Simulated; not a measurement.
Computed with DFT PBE, scalar-relativistic, plane waves, PAW, and for the lanthanide a 4f-in-core norm-conserving potential. All cells share a 660 eV cutoff and Γ-centred k meshes spaced at most about 0.3 Å⁻¹ (about 0.25 or finer for metals, 2π included). No spin polarisation.

Temperature and zero-point effects are left out.

Compare these two cells of NdSb, each relaxed at this level.

A.

```
CELL_PARAMETERS angstrom
4.46891 0.00000 0.00000
-2.23446 3.87019 0.00000
0.00000 0.00000 7.80486
ATOMIC_POSITIONS crystal
Nd 0.00000 0.00000 0.50000
Nd 0.00000 0.00000 0.00000
Sb 0.66667 0.33333 0.25000
Sb 0.33333 0.66667 0.75000
```

B.

```
CELL_PARAMETERS angstrom
4.65837 0.00000 0.00000
-2.32919 4.03427 0.00000
0.00000 0.00000 6.83579
ATOMIC_POSITIONS crystal
Nd 0.66667 0.33333 0.75000
Nd 0.33333 0.66667 0.25000
Sb 0.00000 0.00000 0.50000
Sb 0.00000 0.00000 0.00000
```

Task: Which placement of the atoms is lower in energy, and by how much?

Result: B is lower, by 13 meV/atom. The two share one framework of sites and differ in which element sits where. A has the nickel arsenide type, space group P6_3/mmc (No. 194), 33.7 Å³/atom and no gap on its mesh; B has the anti-nickel arsenide type, space group P6_3/mmc (No. 194), 32.1 Å³/atom and no gap. Counting Sb atoms around Nd (those within 1.25 times the shortest such distance or 1.15 times the sum of covalent radii, 1.27 where that leaves under three), A and B both have Nd 6. The denser one is the lower, and pressure would at first widen the difference. In A, around Nd lie 6 Sb at 3.23 Å; Sb is surrounded by 6 Nd at 3.23 Å. In B, Nd is surrounded by 6 Sb at 3.19 Å; Sb has 6 Nd at 3.19 Å and 2 Sb at 3.42 Å. Both come from invented guesses. The lowest form computed isn't among them: it has the rock salt type, space group Fm-3m (No. 225), 32.5 Å³/atom, is reached from a cell as deposited in COD and lies 113 meV/atom below the best shown.

For metals, differences of a few meV/atom aren't resolved. These runs have no spin–orbit coupling, which can matter for Sb. Cells relaxed within their symmetry can be saddle points.

The lanthanide is trivalent by construction, without f bands, f moments or other valences.
